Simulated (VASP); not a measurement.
Runs of VASP 6.6.1 on NaAu2. The structure is trigonal, space group R-3m (No. 166). Conventional cell: a = 2.964 Å, b = 2.964 Å, c = 22.408 Å, α = 90.00°, β = 90.00°, γ = 120.00°. Na (site symmetry -3m) has 6 Na at 2.96 Å and 6 Au at 3.01 Å as nearest neighbours. Around Au (site symmetry 3m) lie 9 Au at 2.96 to 3.05 Å and 3 Na at 3.01 Å. The cell was built by a generator and needn't be a form met in nature.

| task | level | potentials or basis | cell | cutoff (eV) | smearing | gap on the mesh (eV) | pressure (GPa) | relaxed volume (Å³/atom) |
| --- | --- | --- | --- | --- | --- | --- | --- | --- |
| relaxation of the atoms | PBEsol | VASP PAW PBE potentials, release 64 (Na_pv, Au) | atoms relaxed | 520 | methfessel-paxton 0.1 eV | none | -4.1 | - |
| single point | PBE | VASP PAW PBE potentials, release 64 (Na_pv, Au) | as given | 520 | fermi-dirac 0.05 eV | none | 0.1 | - |
| relaxation of cell and atoms | PBE | VASP PAW PBE potentials, release 64 (Na_pv, Au) | relaxed | 600 | fermi-dirac 0.05 eV | none | 0.0 | 18.98 |
| relaxation of cell and atoms | LDA | VASP PAW LDA potentials, release 64 (Na_pv, Au) | relaxed | 600 | fermi-dirac 0.05 eV | none | 0.0 | 17.24 |
| relaxation of cell and atoms | PBE | VASP PAW PBE potentials, release 64 (Na_pv, Au) | relaxed | 600 | methfessel-paxton 0.1 eV | none | 0.0 | (a) |

Alike in all rows: no spin polarisation; k mesh 10 × 10 × 10.

**Question.** Estimate the missing entries.

**Answer.** (a) 19.02.

Caveats: the PAW data sets were made with another functional, which shifts forces and pressure a little (some runs).

A k mesh can miss the band edges, and the runs leave out spin-orbit coupling on Au.

A gap of «none» marks a metal or a gap under the smearing width.

Not every run made on this cell is shown here.

Wall-clock times with 3 atoms in the input: PBE single point, 10 min; PBEsol relaxation, 22 min; PBE cell relaxation (2 runs), 24 to 50 min each; LDA cell relaxation, 59 min. They ran on one MPI rank of Intel Xeon Platinum 8488C (Sapphire Rapids). Launch command: `mpirun -np 1 vasp_std > vasp.out`. This isn't a like-for-like benchmark. The hosts were shared with other jobs.
